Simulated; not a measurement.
Computed with an electronic-structure code, DFT PBE, scalar-relativistic, plane waves, PAW. All cells share a 420 eV cutoff and Γ-centred k meshes spaced about 0.3 Å⁻¹ or finer (0.25 for metals, 2π included). No spin polarisation.

Temperature and zero-point effects are left out.

Two forms of Ge5W2 were relaxed alike.

A. Space group I4/mmm (No. 139), tetragonal, a = 3.321 Å, c = 21.958 Å. Around Ge on a site of symmetry 4mm lie 4 W at 2.64 Å, 1 W at 2.87 Å, 4 Ge at 2.87 Å and 5 Ge at 3.32–3.45 Å; Ge on a site of symmetry 4/mmm has 8 Ge at 2.96 Å and 6 Ge at 3.32–3.45 Å; around Ge on a second site of symmetry 4mm lie 1 W at 2.87 Å, 8 Ge at 2.87–2.96 Å, 4 Ge at 3.32 Å and 1 Ge at 3.59 Å; W is surrounded by 4 Ge at 2.64 Å, 2 Ge at 2.87 Å, 4 W at 2.87 Å and 4 W at 3.32 Å.

B. Space group I4/mmm (No. 139), tetragonal, a = 3.299 Å, c = 21.470 Å. Ge on a site of symmetry 4mm has 5 W at 2.67–2.79 Å, 5 Ge at 2.75–2.76 Å and 4 Ge at 3.30 Å; Ge on a site of symmetry 4/mmm has 8 Ge at 3.00 Å, 4 Ge at 3.30 Å and 2 W at 3.32 Å; Ge on a second site of symmetry 4mm is surrounded by 4 W at 2.74 Å, 1 Ge at 2.75 Å, 4 Ge at 3.00 Å and 4 Ge at 3.30 Å; around W lie 9 Ge at 2.67–2.79 Å, 4 W at 3.30 Å and 1 Ge at 3.32 Å.

Problem. Which arrangement of the elements on these sites is preferred, and by what margin?

Solution. B is lower, by 9 meV/atom. The two share one framework of sites and differ in which element sits where. A has space group I4/mmm (No. 139), 17.3 Å³/atom and no gap on its mesh; B has space group I4/mmm (No. 139), 16.7 Å³/atom and no gap. Counting Ge atoms around W (those within 1.25 times the shortest such distance or 1.15 times the sum of covalent radii, 1.27 where that leaves under three; a plus sign parts nearer from farther groups), A has W 6 and B has W 9+1. The denser one is the lower, and pressure would at first widen the difference. Even the lower one lies +0.27 eV/atom against the reference forms of the elements (uncorrected), so neither is stable at this level. Both come from invented guesses.

For metals, differences of a few meV/atom aren't resolved. Spin–orbit coupling, which can matter for W, is left out.

Time and hardware: 6 of the runs behind this (PBE cell relaxation; inputs of 7 atoms) needed 88 s to 8.4 min of wall time each (median 3.3 min), on one thread of Arm Neoverse V2. Launch command: `dft run input.yaml --threads 1 --pin off --max-ram 2560MiB --backend cpu --events-out ev --progress --plain --runs-dir out`. The hosts were shared with other jobs. The program was a development build.
